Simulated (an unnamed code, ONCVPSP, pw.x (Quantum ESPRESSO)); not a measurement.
## Nd: does the ONCV potential hold in the solid?

```
Element                 : neodymium
Generator               : ONCVPSP 4.0.1.1 (patched build)
Type                    : optimised norm-conserving Vanderbilt (ONCV)
Functional              : PBE
Relativity              : scalar-relativistic
Frozen core             : [Kr] 4d10
Valence charge          : 14
Reference configuration : 4f3 5s2 5p6 5d1 6s2
Partial waves           : 5s+6s: rc 2.20 bohr, ncon 4, nbas 7, qcut 5.5 1/bohr, 3 projectors, debl 1.2 Ha; 5p: rc 2.35 bohr, ncon 4, nbas 8, qcut 6.7 1/bohr, 2 projectors, debl 1.2 Ha; 5d: rc 2.20 bohr, ncon 4, nbas 8, qcut 4 1/bohr, 2 projectors, debl 0.8 Ha; 4f: rc 1.75 bohr, ncon 3, nbas 8, qcut 10.2 1/bohr, 1 projector
Local potential         : polynomial inside 1.50 bohr (lpopt 3, dvloc0 1 Ha)
Core correction         : Teter function, fcfact 4.75, rcfact 1.75
```

Atomic tests: cutoffs needed: 42 Ha and 46 Ha (the cutoffs (Ha) at which the residual kinetic energy of the hardest occupied pseudo-wave falls to 1 and 0.1 mHa per electron); ghost test: no bound ghost flagged; GHOST(+) flagged for s at 230.4 eV; configuration tests: 3 of 4 tests not solved or not reliable.

Crystal test: bcc Nd in pw.x 7.5, no spin, 13³ k-points, Fermi–Dirac smearing 0.01 Ry, cutoffs 110/440 Ry. The reference is all-electron LAPW (unnamed code) with the same functional, mesh and smearing; V0 and B0 come from Birch–Murnaghan fits to the pressures at five volumes. Errors are pseudo minus all-electron; Δ is the rms difference of the E(V) curves that follow from these fits, minima aligned, over ±6 % about the mean V0. Mesh and smearing are coarse, so the numbers serve the comparison and aren't converged zero-temperature values; the lattice is a test structure that the element need not adopt. Spin polarisation and strong correlation are left out, which matters for this element.

All-electron: a0 = 3.622 Å (V0 = 23.75 Å³/atom), B0 = 13.6 GPa.

How far does the potential miss the all-electron equation of state?

mean pressure error (GPa): +1.23. The pressure does not cross zero within the volumes sampled, so no fit is given. This is a poor potential for the solid. Atomic configuration tests: 3 of 4 tests not solved or not reliable.

```tsv
V (Å³/atom)	P all-electron (GPa)	P pseudo (GPa)
22.632	0.77	2.23
23.227	0.32	1.66
23.823	-0.04	1.19
24.419	-0.34	0.77
25.014	-0.60	0.41
```

At the middle volume, how do free energy and pressure move when the wave cutoff is lowered (ecutrho kept at four times it)?

```csv
cutoff (Ry),shift of F (meV/atom),shift of P (GPa)
50,+18829.4,-340.81
66,+2673.0,-126.76
88,+26.2,-2.90
```

Input at the middle volume:

```
&control
  calculation='scf', prefix='x', pseudo_dir='./', outdir='./tmp', tstress=.true., disk_io='none'
/
&system
  ibrav=0, nat=1, ntyp=1, ecutwfc=110, ecutrho=440, nbnd=15,
  occupations='smearing', smearing='fd', degauss=0.01
/
&electrons
  conv_thr=1e-09, mixing_beta=0.4, electron_maxstep=70
/
ATOMIC_SPECIES
Nd 1.0 Nd.UPF
CELL_PARAMETERS angstrom
  -1.81264248 1.81264248 1.81264248
  1.81264248 -1.81264248 1.81264248
  1.81264248 1.81264248 -1.81264248
ATOMIC_POSITIONS crystal
Nd 0.0000 0.0000 0.0000
K_POINTS automatic
13 13 13 0 0 0
```

```bash
pw.x < Nd.scf.in > Nd.scf.out
```

Lines of the output:

```
Message from routine setup:
     using ibrav=0 with symmetry is DISCOURAGED, use correct ibrav instead
     lattice parameter (alat)  =       5.9330  a.u.
     unit-cell volume          =     160.7656 (a.u.)^3
     number of electrons       =        14.00
     number of Kohn-Sham states=           15
     kinetic-energy cutoff     =     110.0000  Ry
     charge density cutoff     =     440.0000  Ry
     scf convergence threshold =      1.0E-09
     Exchange-correlation= PBE
     number of k points=    84  Fermi-Dirac smearing, width (Ry)=  0.0100
     iteration #  1     ecut=   110.00 Ry     beta= 0.40
     total energy              =    -137.60505415 Ry
     estimated scf accuracy    <       0.18062610 Ry
     iteration #  2     ecut=   110.00 Ry     beta= 0.40
     total energy              =    -137.56962863 Ry
     estimated scf accuracy    <       1.45193031 Ry
     iteration #  3     ecut=   110.00 Ry     beta= 0.40
     total energy              =    -137.69073658 Ry
     estimated scf accuracy    <       0.00068873 Ry
     iteration #  4     ecut=   110.00 Ry     beta= 0.40
     total energy              =    -137.69106223 Ry
     estimated scf accuracy    <       0.00008327 Ry
     iteration #  5     ecut=   110.00 Ry     beta= 0.40
     total energy              =    -137.69107426 Ry
     estimated scf accuracy    <       0.00002282 Ry
     iteration #  6     ecut=   110.00 Ry     beta= 0.40
     total energy              =    -137.69107587 Ry
     estimated scf accuracy    <       0.00000392 Ry
     iteration #  7     ecut=   110.00 Ry     beta= 0.40
     total energy              =    -137.69107646 Ry
     estimated scf accuracy    <       0.00000286 Ry
     iteration #  8     ecut=   110.00 Ry     beta= 0.40
     total energy              =    -137.69107675 Ry
     estimated scf accuracy    <       0.00000006 Ry
     iteration #  9     ecut=   110.00 Ry     beta= 0.40
     total energy              =    -137.69107676 Ry
     estimated scf accuracy    <          9.2E-09 Ry
     iteration # 10     ecut=   110.00 Ry     beta= 0.40
     total energy              =    -137.69107676 Ry
     estimated scf accuracy    <          5.0E-09 Ry
     iteration # 11     ecut=   110.00 Ry     beta= 0.40
     the Fermi energy is    17.5596 ev
!    total energy              =    -137.69107676 Ry
     estimated scf accuracy    <          4.8E-12 Ry
     smearing contrib. (-TS)   =      -0.04408054 Ry
     The total energy is F=E-TS. E is the sum of the following terms:
     one-electron contribution =      -6.43303712 Ry
     hartree contribution      =      17.01069210 Ry
     xc contribution           =     -44.10685417 Ry
     ewald contribution        =    -104.11779705 Ry
     convergence has been achieved in  11 iterations
          total   stress  (Ry/bohr**3)                   (kbar)     P=       11.85
     Message from routine punch:
     Nothing written, as per user request (disk_io='none')
```

The run at the middle volume (84 k-points, 11 iterations) took about 56 s on one core of a shared host (Neoverse-V1, 32 threads, 247 GiB, load 29).
